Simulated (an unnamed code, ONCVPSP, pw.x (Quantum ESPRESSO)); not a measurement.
## Mg: does the ONCV potential hold in the solid?

ONCVPSP 4.0.1.1 (patched build) input, shortened (lines: element, Z, core and valence counts, functional; n l f; lmax; l rc ep ncon nbas qcut; lloc lpopt rc5 dvloc0; l nproj debl; icmod fcfact rcfact), LDA (Perdew-Wang 92), scalar-relativistic:

```
  Mg 12.00    3    1  -001012      upf
    1    0    2.00
    2    0    2.00
    2    1    6.00
    3    0    2.00
    2
    0    2.65    0.00    4    9    2.70
    1    2.10    0.12    5    9    3.20
    2    2.65    0.40    3    6    4.30
    4    5    1.40    0.00
    0    2    3.90
    1    2    3.80
    2    1    3.50
    2    0.40    1.10
```

Atomic tests: cutoffs needed: 2.9 Ha and 7.5 Ha (the cutoffs (Ha) at which the residual kinetic energy of the hardest occupied pseudo-wave falls to 1 and 0.1 mHa per electron) The cutoffs count occupied waves only; projector 2 of the p channel, the hardest unoccupied one, needs 67 Ha at the loose tolerance.; ghost test: no bound ghost flagged; GHOST(+) flagged for s at 111.3 eV; largest excitation error: -32 meV (all-electron minus pseudo) for 3s0 3p1, out of 4 test configurations.

Crystal test: bcc Mg in pw.x 7.5, no spin, 13³ k-points, Fermi–Dirac smearing 0.01 Ry, cutoffs 50/200 Ry. The reference is all-electron LAPW (unnamed code) with the same functional, mesh and smearing; V0 and B0 come from Birch–Murnaghan fits to the pressures at five volumes. Errors are pseudo minus all-electron; Δ is the rms difference of the E(V) curves that follow from these fits, minima aligned, over ±6 % about the mean V0. Mesh and smearing are coarse, so the numbers serve the comparison and aren't converged zero-temperature values; the lattice is a test structure that the element need not adopt.

All-electron: a0 = 3.513 Å (V0 = 21.67 Å³/atom), B0 = 38.2 GPa.

Question: How far does the potential miss the all-electron equation of state?

Answer: mean pressure error (GPa): -0.70; a0 (Å): 3.491; a0 error (%): -0.61; B0 error (%): +1.4; Δ (meV/atom): 3.3. This is a poor potential for the solid.

```tsv
V (Å³/atom)	P all-electron (GPa)	P pseudo (GPa)
20.498	2.38	1.56
21.038	1.20	0.45
21.577	0.17	-0.52
22.116	-0.75	-1.38
22.656	-1.55	-2.14
```

Question: At the middle volume, how do free energy and pressure move when the wave cutoff is lowered (ecutrho kept at four times it)?

Answer:

| cutoff (Ry) | shift of F (meV/atom) | shift of P (GPa) |
| --- | --- | --- |
| 22 | +6.1 | +0.08 |
| 30 | +3.7 | +0.02 |
| 40 | +0.7 | +0.01 |

Input at the middle volume:

```
&control
  calculation='scf', prefix='x', pseudo_dir='./', outdir='./tmp', tstress=.true., disk_io='low'
/
&system
  ibrav=0, nat=1, ntyp=1, ecutwfc=50, ecutrho=200, nbnd=8,
  occupations='smearing', smearing='fd', degauss=0.01
/
&electrons
  conv_thr=1e-09, mixing_beta=0.4, electron_maxstep=70
/
ATOMIC_SPECIES
Mg 1.0 Mg.UPF
CELL_PARAMETERS angstrom
  -1.75378771 1.75378771 1.75378771
  1.75378771 -1.75378771 1.75378771
  1.75378771 1.75378771 -1.75378771
ATOMIC_POSITIONS crystal
Mg 0.0000 0.0000 0.0000
K_POINTS automatic
13 13 13 0 0 0
```

```bash
pw.x < Mg.scf.in > Mg.scf.out
```

Lines of the output:

```
Message from routine setup:
     using ibrav=0 with symmetry is DISCOURAGED, use correct ibrav instead
     lattice parameter (alat)  =       5.7403  a.u.
     unit-cell volume          =     145.6088 (a.u.)^3
     number of electrons       =         2.00
     number of Kohn-Sham states=            8
     kinetic-energy cutoff     =      50.0000  Ry
     charge density cutoff     =     200.0000  Ry
     scf convergence threshold =      1.0E-09
     Exchange-correlation= SLA  PW   NOGX NOGC
     number of k points=    84  Fermi-Dirac smearing, width (Ry)=  0.0100
     iteration #  1     ecut=    50.00 Ry     beta= 0.40
     total energy              =      -2.58059560 Ry
     estimated scf accuracy    <       0.00406086 Ry
     iteration #  2     ecut=    50.00 Ry     beta= 0.40
     total energy              =      -2.58011702 Ry
     estimated scf accuracy    <       0.00138017 Ry
     iteration #  3     ecut=    50.00 Ry     beta= 0.40
     total energy              =      -2.58014045 Ry
     estimated scf accuracy    <       0.00000006 Ry
     iteration #  4     ecut=    50.00 Ry     beta= 0.40
     total energy              =      -2.58014137 Ry
     estimated scf accuracy    <       0.00000001 Ry
     iteration #  5     ecut=    50.00 Ry     beta= 0.40
     total energy              =      -2.58014137 Ry
     estimated scf accuracy    <          6.1E-09 Ry
     iteration #  6     ecut=    50.00 Ry     beta= 0.40
     the Fermi energy is     3.8106 ev
!    total energy              =      -2.58014137 Ry
     estimated scf accuracy    <          1.1E-10 Ry
     smearing contrib. (-TS)   =      -0.00211275 Ry
     The total energy is F=E-TS. E is the sum of the following terms:
     one-electron contribution =       1.33969651 Ry
     hartree contribution      =       0.00329730 Ry
     xc contribution           =      -1.72486219 Ry
     ewald contribution        =      -2.19616024 Ry
     convergence has been achieved in   6 iterations
          total   stress  (Ry/bohr**3)                   (kbar)     P=       -5.24
```

The run at the middle volume (84 k-points, 6 iterations) took about 3.2 s on one core of a shared host (Intel(R) Xeon(R) 6975P-C, 192 threads, 378 GiB, load 65).
